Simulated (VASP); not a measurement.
A run of VASP 6.6.1 is set up as follows.

File POSCAR:

```
B49N50                                  
1.0
   12.5601500000      0.0000000000      0.0000000000
   -6.2800750000     10.8774089753      0.0000000000
    0.0000000000      0.0000000000      6.6600000000
  N               B             
    50    49
Direct
     0.1369906732494582    0.0630139560005946    0.2500000065708361
     0.0666659657183254    0.1333319092747762    0.7499999967130262
     0.1369902878103381    0.2739805114468610    0.2500000084740482
     0.0665781766190966    0.3333291008609266    0.7499999977685652
     0.1335604457081093    0.4674994999721654    0.2500000012407460
     0.0666017925023879    0.5333106963919674    0.7500000003446586
[... 91 lines left out ...]
     0.8682770774178213    0.9346150343975752    0.2500000024545126
     0.9334776283836085    0.8669552215909430    0.7499999960659053
```

Contents of INCAR.step1:

```
  ALGO = Normal
  EDIFF = 1E-5
  ENCUT = 420
  GGA = PE
  ISIF = 2
  ISMEAR = 0
  ISPIN = 2
  ISYM = 0
  LASPH = True
  LCHARG = False
  LDMATRIX = True
  LEFG = True
  LORBIT = 11
  LREAL = False
  LWAVE = True
  MAGMOM = 0.66 0 0.66 0 0 0 0 0 0 0 0 0 0 0 0 0 0 0 0 0 0 0 0 0 0 0 0 0 0 0 0 0 0 0 0 0 0 0 0 0 0.66 0 0 0 0 0 0 0 0 0 0 0 0 0 0 0 0 0 0 0 0 0 0 0 0 0 0 0 0 0 0 0 0 0 0 0 0 0 0 0 0 0 0 0 0 0 0 0 0 0 0 0 0 0 0 0 0 0 0
  NCORE = 4
  NELECT = 398
  NELM = 100
  NGYROMAG = 3.0777 13.663
  NUPDOWN = 2
  PREC = Accurate
  QUAD_EFG = 20.44 0
  SIGMA = 0.01
```

INCAR.step2

```
  ALGO = Normal
  EDIFF = 1E-6
  ENCUT = 420
  GGA = PE
  HFSCREEN = 0.2
  ISIF = 2
  ISMEAR = 0
  ISPIN = 2
  ISTART = 1
  ISYM = 0
  LASPH = True
  LCHARG = False
  LDMATRIX = True
  LEFG = True
  LHFCALC = True
  LHYPERFINE = True
  LORBIT = 11
  LREAL = False
  LWAVE = False
  MAGMOM = 0.66 0 0.66 0 0 0 0 0 0 0 0 0 0 0 0 0 0 0 0 0 0 0 0 0 0 0 0 0 0 0 0 0 0 0 0 0 0 0 0 0 0.66 0 0 0 0 0 0 0 0 0 0 0 0 0 0 0 0 0 0 0 0 0 0 0 0 0 0 0 0 0 0 0 0 0 0 0 0 0 0 0 0 0 0 0 0 0 0 0 0 0 0 0 0 0 0 0 0 0 0
  NCORE = 4
  NELECT = 398
  NELM = 100
  NGYROMAG = 3.0777 13.663
  NUPDOWN = 2
  PREC = Accurate
  PRECFOCK = Fast
  QUAD_EFG = 20.44 0
  SIGMA = 0.01
```

KPOINTS

```
k-points
0
Gamma
  1 1 1
```

Potentials or basis: VASP PAW PBE potentials, release 64 (N, B).

Launch:

```bash
$ cat potpaw_PBE.64/N/POTCAR potpaw_PBE.64/B/POTCAR > POTCAR
$ cp INCAR.step1 INCAR
$ mpirun -np 8 vasp_std > vasp.out
$ cp INCAR.step2 INCAR
$ mpirun -np 8 vasp_std > vasp.out
```

(1) Estimate the largest force.

## Answers

(1) 0.111 eV/Å.

Caveat: the cell carries a net charge on a neutralising background, which shifts energy and pressure; the PAW data sets were made with another functional, which shifts forces and pressure a little; the total moment is fixed, so each spin has its own Fermi level.

The VASP run behind this (99 atoms in its input) took 43 min of wall time on 8 MPI ranks of AMD EPYC 7R43 (Zen 3). The host was shared with other jobs.
